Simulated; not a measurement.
**What a trial cell of HfTa3 relaxes into**

The calculation used DFT PBE, scalar-relativistic, plane waves, PAW. Cutoff 420 eV, Γ-centred k mesh, Gaussian smearing, no spin polarisation in the final step.

HfTa3 was placed on the A15 structure type (Pm-3n, No. 223), with Hf in place of Si, Ta in place of Cr, at a guessed volume.

```
Hf Ta
1.0
     5.24466    0.00000    0.00000
     0.00000    5.24466    0.00000
     0.00000    0.00000    5.24466
Hf Ta
2 6
Direct
  0.00000 0.00000 0.00000
  0.50000 0.50000 0.50000
  0.00000 0.50000 0.25000
  0.00000 0.50000 0.75000
  0.25000 0.00000 0.50000
  0.75000 0.00000 0.50000
  0.50000 0.75000 0.00000
  0.50000 0.25000 0.00000
```

Cell and atoms relax at zero pressure; the relaxation can't lower the symmetry of the start. After a coarse first stage the cell is made exact in the group found at 0.06 Å.

Formation energies are uncorrected and refer to the elements' standard structures at the same level.

Question: Describe the relaxed structure.

Answer: It keeps Pm-3n (No. 223). The result has the A15 structure. Conventional cell: a = 5.379 Å. Hf has 12 Ta at 3.01 Å; Ta is coordinated by 2 Ta at 2.69 Å, 4 Hf at 3.01 Å and 8 Ta at 3.29 Å.

Space group Pm-3n (No. 223). a = 5.379 Å, b = 5.379 Å, c = 5.379 Å, α = 90.00°, β = 90.00°, γ = 90.00°
```tsv
atom	site	symmetry	x	y	z
Hf	2a	m-3.	0.0000	0.0000	0.0000
Ta	6c	-4m.2	0.0000	0.5000	0.2500
```

Question: What are its volume, energy, density and gap?

Answer: The volume per atom is 19.45 Å³ and the density is 15.40 g/cm³. The energy over the elements is 0.11 eV/atom and the gap on the 8×8×8 mesh is 0 eV (a metal).

The final run used a 8×8×8 mesh on its 8-atom cell and 0.10 eV smearing. For metals, differences of a few meV/atom aren't resolved. Spin–orbit coupling is left out. Symmetry constrained the relaxation, so the result can be a saddle point.

Cost: 3 runs of about 2.9 core-minutes in all, on Arm Neoverse V1 (shared hosts).